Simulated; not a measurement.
An input:

```yaml
crystal:
  lattice:
    - [2.5224189946, 0.0, 0.0]
    - [0.0, 2.5224189946, 0.0]
    - [0.0, 0.0, 2.5224189946]
  atoms:
    - { symbol: Ru, position: [0.0, 0.0, 0.0] }
hamiltonian:
  xc: revpbe
  pseudopotentials:
    kind: paw
    paw:
      Ru: "pseudopotentials/Ru.paw"
basis:
  ecutwfc: 420
  fft_grid_basis: typed
kpoints:
  mp_grid: { grid: [14, 14, 14], shift: [0, 0, 0] }
magnetization:
  spin_polarized: false
scf:
  occupations: { method: fermi_dirac, width: 0.1 }
  lower_state_search: "off"
output:
  stress: true
```

Output

```
Engine: dft, x86_64-unknown-linux-gnu
Pseudopotentials: kind: paw
Pseudopotential: Ru, paw, valence charge 16, recommended cutoff 420 eV (normal) 
Functional definition: revPBE
  parameter kappa = 1.245
  parameter beta = 0.06672455060314922
  exchange = pbe_x(kappa = kappa, mu = beta*pi^2/3)
  correlation = pbe_c(beta = beta)
Crystal: 1 atoms, lattice volume = 16.049 Å³
Basis set: ecut = 420 eV, 305 PW (Γ)
Bands: 12, of which v1, the nominal top of the filled ones, is band 8 counted from 1 (7 counted from 0)
Symmetry: 48 space group operations
Space group: Pm-3m (ITA 221), of the structure as read, at distance tolerance 2.5e-5 Å
k-points: 120 of 2744
Non-local potential: Ru, projectors of the file, l = 0: 3, l = 1: 2, l = 2: 2, l = 3: 1
PAW form: soft (Blöchl's): semilocal exchange-correlation on the pseudo side does not see the compensation charge
PAW frozen core: Ru, regenerated for the run's functional, and the local potential with it (the file was generated under x = pbe(κ = 0.804, μ = 0.2195149727645171), c = pbe(β = 0.06672455060314922))
PAW one-centre angular grid: Ru, 590 points (default); XC on 64 Gauss nodes
Initial density: superposition of atomic densities (neutral atoms: chi_scale 0, normalization atom), corrected by the library's trained network
Initial wavefunctions: pseudopotential atomic-orbital guess
Functional: x = revpbe(κ = 1.245, μ = 0.2195149727645171), c = pbe(β = 0.06672455060314922)
SCF iter   1: F=—  HF=-5882.785346 eV  |F-HF|=—  |Δ(HF+E_count)|=         —  Δρ=7.60e-3  dr2=2.47e-3  ethr=1.77e-3  ⟨swp⟩=5.1  Hψ=8089  notcnv=0
SCF iter   2: F=—  HF=-5882.785369 eV  |F-HF|=—  |Δ(HF+E_count)|=   2.37e-5  Δρ=4.33e-3  dr2=8.23e-4  ethr=1.55e-5  ⟨swp⟩=2.2  Hψ=2854  notcnv=0
SCF iter   3: F=—  HF=-5882.785676 eV  |F-HF|=—  |Δ(HF+E_count)|=   3.06e-4  Δρ=3.03e-4  dr2=6.70e-6  ethr=5.14e-6  ⟨swp⟩=2.0  Hψ=1621  notcnv=0
SCF iter   4: F=—  HF=-5882.785678 eV  |F-HF|=—  |Δ(HF+E_count)|=   1.75e-6  Δρ=1.35e-4  dr2=1.78e-6  ethr=4.19e-8  ⟨swp⟩=2.0  Hψ=2412  notcnv=0
iter 5 did not close the SCF: its close was put off for the readings that it lacked (scf_convergence_deferred on its scf_iter line)
SCF iter   5: F=-5882.785677 eV  HF=-5882.785677 eV  |F-HF|=6.38e-8  |Δ(HF+E_count)|=   2.13e-7  Δρ=3.49e-5  dr2=7.39e-8  ethr=1.11e-8  ⟨swp⟩=2.5  Hψ=2044  notcnv=0
SCF iter   6: F=-5882.785677 eV  HF=-5882.785677 eV  |F-HF|=9.65e-9  |Δ(HF+E_count)|=   6.80e-8  Δρ=1.32e-5  dr2=1.29e-8  ethr=4.62e-10  ⟨swp⟩=3.0  Hψ=5096  notcnv=0
SCF 1 converged in 6 iterations: F = -5882.785677 eV  dr2 = 1.29e-8
SCF converged after 6 iterations
Free energy (F): -5882.785677 eV
Harris-Foulkes:  -5882.785677 eV  (|F-HF|=9.65e-9)
Internal energy: -5882.731826 eV  (E = F + TS)
E sigma→0 (E₀):  -5882.758752 eV
Entropy (-TS):   -0.053851 eV (-53.851 meV/atom)
Fermi energy:    19.378995 eV
--- Per-component energies (eV) ---
  E_band       = -114.756659
  E_kinetic    = 514.950370
  E_local      = -1511.463399  (includes V_loc(G=0)·N_el)
  E_nonlocal   = 344.871464
  E_hartree    = 498.728442
  E_xc         = -189.627267
  E_vxc        = -237.722768  (∫ρ·V_xc dr)
  E_paw        = -3466.879973  (= ΣΔE_a)
  E_vpaw       = -222.853001  (= ΣTr[D̂ρ^β])
  E_aug_tail   = -0.000167  (compensation charges beyond the density's cutoff)
  E_ewald      = -2073.239209
  E_core_change = -0.072087  (= ΣΔE_core)
  E_smearing   = -0.053851  (= −TS)
  E_closure    = 0.000000  (closes the sum)
  Σ components = -5882.785677   (vs F -5882.785677, Δ=0.00e0)
--- Stress (GPa, compression-positive) ---
        0.138759       0.000000       0.000000
        0.000000       0.138759       0.000000
        0.000000       0.000000       0.138759
  P = ⅓ Tr σ = 0.1388 GPa (1.388 kbar)
```

Run time: the revPBE equation of state behind this took 0.42 s (wall time) on 2 threads of AMD EPYC 9R45 (Zen 5). The host was shared, so the time is rough. The program was a development build.
